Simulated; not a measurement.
The calculation used an electronic-structure code, DFT PBE, scalar-relativistic, plane waves, PAW. Settings: cutoff 420 eV, Γ-centred meshes spaced at most about 0.3 Å⁻¹, and about 0.25 Å⁻¹ or finer for metals (2π included), Gaussian smearing. No spin polarisation in the final relaxations.

All energies are static (0 K, no zero-point motion). All come from trial cells, and lower structures may exist.

Problem. These unrelaxed guesses for Zr3SiO are each relaxed within their symmetry. Order them by the energy at which they end, lowest first.
A.

```
CELL_PARAMETERS angstrom
4.13714 0.00000 0.00000
0.00000 4.13714 0.00000
0.00000 0.00000 4.13714
ATOMIC_POSITIONS crystal
Zr 0.00000 0.50000 0.00000
Zr 0.00000 0.00000 0.50000
Zr 0.50000 0.00000 0.00000
Si 0.50000 0.50000 0.50000
O 0.00000 0.00000 0.00000
```

B.

```
CELL_PARAMETERS angstrom
3.93028 0.00000 0.00000
0.00000 3.93028 0.00000
0.00000 0.00000 4.04087
ATOMIC_POSITIONS crystal
Zr 0.00000 0.50000 0.06422
Zr 0.50000 0.00000 0.06422
Zr 0.00000 0.00000 0.54897
Si 0.00000 0.00000 0.10004
O 0.50000 0.50000 0.58254
```

C.

```
CELL_PARAMETERS angstrom
3.27719 0.00000 0.00000
0.00000 3.27719 0.00000
0.00000 0.00000 7.28723
ATOMIC_POSITIONS crystal
Zr 0.00000 0.00000 0.00000
Zr 0.00000 0.00000 0.33849
Zr 0.00000 0.00000 0.66151
Si 0.50000 0.50000 0.50000
O 0.50000 0.50000 0.00000
```

Solution. A (ends in Pm-3m, antiperovskite type, 0 meV/atom), C (ends in P4/mmm, 283 meV/atom), B (ends in P4mm, 0.65 eV/atom).

Cells relaxed within their symmetry can be saddle points. Some types were kept out of the candidates beforehand, so the set may lack a known form.

Cost: 3 of the runs behind this (PBE cell relaxation; inputs of 5 atoms) needed 20 s to 2.2 min of wall time each, on one thread of Arm Neoverse V1. Launch command: `dft run input.yaml --threads 1 --pin off --max-ram 2560MiB --backend cpu --events-out ev --progress --plain --runs-dir out`. The hosts were shared, so the times are rough. The program was a development build.
